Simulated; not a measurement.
## Yb, one cell by several methods

```
Yb
1.0
     0.00000    2.61128    2.61128
     2.61128    0.00000    2.61128
     2.61128    2.61128    0.00000
Yb
1
Direct
  0.00000 0.00000 0.00000
```

The conventional cell has a = 5.223 Å, b = 5.223 Å, c = 5.223 Å, α = 90.00°, β = 90.00°, γ = 90.00°. Around Yb (atom 1) lie 12 Yb at 3.69 Å.

The cell was built from the fcc type and relaxed in the same program, and has space group Fm-3m; it needn't be a known or the stable phase.

Semilocal functionals without a Hubbard term describe localised f shells poorly; where the shell is localised, the real material differs.

No spin–orbit coupling, which matters for the heavy atoms here.

Levels of theory: DFT, r2SCAN, PAW with the program's default frozen-core files, scalar-relativistic; DFT, r2SCAN, all-electron LAPW, scalar-relativistic.

For PAW: a Γ-centred 13×13×13 k mesh, Fermi–Dirac smearing of 0.05 eV, cutoff 500 eV, no spin polarisation; the PAW files were made with PBE, and the program remakes their frozen cores for this functional. LAPW targets a basis error of 0.25 meV/atom. The runs share mesh, smearing and spin set-up. Plane-wave (PAW) pressures include the program's estimate of the Pulay term.

Stress and pressure are positive in compression.

Levels count from the Fermi level.

```tsv
quantity	PAW	LAPW
pressure (GPa)	-0.24	-0.22
highest filled level at U (eV)	-0.174	-0.173
lowest empty level at U (eV)	0.182	0.183
highest filled level at Γ (eV)	-0.337	-0.337
lowest empty level at Γ (eV)	3.205	3.209
highest filled level at X (eV)	-0.307	-0.307
lowest empty level at X (eV)	0.180	0.182
```

Time and hardware: of two timed runs behind this, the shorter took 12 s of wall time and the longer 32 s, on one thread of Intel Xeon Platinum 8175M (Skylake/Cascade Lake). Launch command: `dft run input.yaml --threads 1 --pin off --max-ram 2048MiB --backend cpu --events-out ev --progress --plain --runs-dir out`. The hosts were shared with other jobs. The program was a development build.
